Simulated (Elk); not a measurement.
# Structural energies of virtual metals along a row

Elk 11.2.3 (with local patches), all-electron APW+lo under PBE, scalar-relativistic bands without spin–orbit coupling, R·Kmax = 7.5, k spacing 0.17 Å⁻¹, smearing 0.05 to 0.08 eV. Each row is a metal of one kind of atom with the nuclear charge Z (fractional values are virtual atoms), in bcc, fcc and hcp (c/a = 1.62) at the volume given, which was set and not relaxed, so trends mix Z with V. N(EF) comes from the interpolated density of states. Spin is left out. Energies are extrapolated to zero smearing and carry up to 10 meV/atom of mesh noise.

```csv
Z,V (Å³/atom),fcc − bcc (meV/atom),hcp − bcc (meV/atom),N(EF) bcc (states/eV),sphere radius (bohr)
38.17,51.28,-1,3,1.50,2.60
39.65,28.08,-122,-178,2.55,2.60
42.00,16.61,409,458,0.64,2.50
44.26,13.01,-587,?,1.87,2.30
44.56,13.09,?,-560,2.01,2.31
45.15,14.25,-305,?,2.14,2.37
46.55,17.56,-37,-23,0.25,2.55
47.20,19.83,-26,-23,0.32,2.60
```

Question: What belongs in the row "44.56", column "fcc − bcc (meV/atom)"?

Answer: -547.

Question: What belongs in the row "44.26", column "hcp − bcc (meV/atom)"?

Answer: -657.

Question: Fill in "hcp − bcc (meV/atom)" for the row "45.15".

Answer: -257.

Time and hardware: 24 timed runs behind this took 9 to 88 s of wall time each (median 22 s), on one thread of various Arm Neoverse and Intel Xeon processors. Launch command: `OMP_NUM_THREADS=1 elk`. The hosts were shared with other jobs.
